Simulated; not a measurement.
**Two states of V2NiSe4**

```xyz
7
Lattice="0.0801 3.3767 0.0631 6.5538 -1.5376 0.0659 2.7399 -0.0362 -5.4092" Properties=species:S:1:pos:R:3 pbc="T T T"
Ni    6.5617   -1.3927   -0.1953
V     3.9013    1.7457   -1.6207
V     5.5431   -0.0512   -3.7781
Se    2.0522    1.6788    0.0496
Se    7.4726    0.1376   -5.1534
Se    3.1211    0.0943   -3.0785
Se    6.6468    1.8509   -2.3739
```

Single point with PBE, with U_eff = 1.14 eV on Ni d, U_eff = 5.54 eV on V d (all-electron-ortho-atomic projectors). Cutoff 420 eV, PAW datasets, 6×3×4 (shifted by 0.5, 0, 0.5 steps) k mesh, fermi-dirac filling (width 0.1 eV).

State A: Ni1 up, V2 up, V3 down (collinear spin). State B: Ni1 up, V2 up, V3 up (collinear spin).

Compare the two self-consistent states.

State B is lower by 1.2 meV an atom at zero smearing; in free energy at this smearing B lies -1.7 meV an atom from A. So small a gap isn't resolved on this mesh where a state is a metal.

```csv
state,free energy (meV/atom),largest moment in a small sphere (μB),net moment (μB/cell),gap on mesh (eV),pressure (GPa),largest force (eV/Å)
A,1.7,2.29,1.84,metal,19.6,3.03
B,0.0,2.30,5.53,metal,19.9,2.98
```

Origin: a strained cell with displaced atoms, so it need not be a known compound. Caveats: the k mesh is coarse if the cell is a metal; atoms or cell far from equilibrium.

Cost: of two timed runs behind this (inputs of 7 atoms), the shorter needed 3.2 min of wall time and the longer 3.8 min, on one thread (processor not recorded). The program was a development build.
